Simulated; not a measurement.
# Two states of Li4Mn2As2SeS8

```
CELL_PARAMETERS angstrom
7.83309 0.09897 0.06935
0.08761 6.88888 0.01485
0.05709 0.01380 6.45034
ATOMIC_POSITIONS crystal
Mn 0.99189 0.86106 0.36471
Mn 0.51454 0.14993 0.88737
As 0.48834 0.79286 0.36977
As 0.00319 0.18385 0.87866
Li 0.77054 0.67046 0.88172
Li 0.75657 0.30826 0.38889
Li 0.25201 0.66057 0.86969
Li 0.27102 0.33489 0.36319
S 0.99769 0.84808 0.77650
S 0.48639 0.14575 0.28316
S 0.75623 0.66558 0.24318
S 0.77815 0.32767 0.76773
S 0.26071 0.66984 0.27936
S 0.23442 0.33027 0.77188
S 0.49473 0.80988 0.73968
S 0.99307 0.18770 0.24243
Se 0.49390 0.45082 0.07643
```

Method: r2SCAN; PAW, plane waves to 500 eV, 3×3×3 (shifted by 0.5, 0.5, 0.5 steps) mesh, fermi-dirac occupations (width 0.1 eV), atoms fixed. The cell carries a charge of +1 e on a uniform background.

State A: Mn1 down, Mn2 up (collinear spin). State B: Mn1 up, Mn2 up, Se17 down (collinear spin).

Compare the two self-consistent states.

State B is lower by 6.2 meV an atom at zero smearing. So small a gap isn't resolved on this mesh where a state is a metal.

```tsv
state	free energy (meV/atom)	largest moment in a small sphere (μB)	net moment (μB/cell)	gap on mesh (eV)	pressure (GPa)	largest force (eV/Å)
A	6.4	4.19	0.92	0.09 (under the smearing)	n/a	4.12
B	0.0	4.12	7.98	metal	n/a	4.18
```

Origin: a cell with a point defect, so it need not be a known compound. Caveats: semilocal functionals often miss the gap of such magnets; the k mesh is coarse if the cell is a metal; atoms or cell far from equilibrium; charged cell with a uniform background.

Timing: of two timed runs behind this (inputs of 17 atoms), the shorter took 85 s of wall time and the longer 92 s, on 4 threads (processor not recorded). The program was a development build.
